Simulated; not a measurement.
Structure optimisation: nickel, omega (AlB2-type)

Computed with DFT, r2SCAN, plane waves (500 eV) with PAW, scalar-relativistic. The PAW files were generated under PBE, with cores re-solved for the functional.

k-point mesh 9×9×13, Fermi-Dirac smearing 0.05 eV, starting moments 0.80 ×3 μB. Cell and atoms relax.

Starting structure:

```
CELL_PARAMETERS angstrom
3.95407 0.00000 0.00000
-1.97704 3.42433 0.00000
0.00000 0.00000 2.42385
ATOMIC_POSITIONS crystal
Ni 0.00000 0.00000 0.00000
Ni 0.33333 0.66667 0.50000
Ni 0.66667 0.33333 0.50000
```

The pressure at the start is -4.2 GPa. By how much does the volume change?

From 10.94 to 10.71 Å³ per atom, -2.1 %. The final cell has a = 3.936 Å, c = 2.395 Å (c/a = 0.608).

How much energy does the relaxation gain?

3.4 meV per atom.

Which magnetic state does it end in?

ferromagnetic, net 0.69 μB per atom; moments 0.77 ×2, 0.73 μB.

The r2SCAN relaxation behind this (3 atoms in its input) took 4.9 min of wall time on one thread of Intel Xeon Platinum 8259CL (Skylake/Cascade Lake). The host was shared, so the time is rough. The program was a development build.
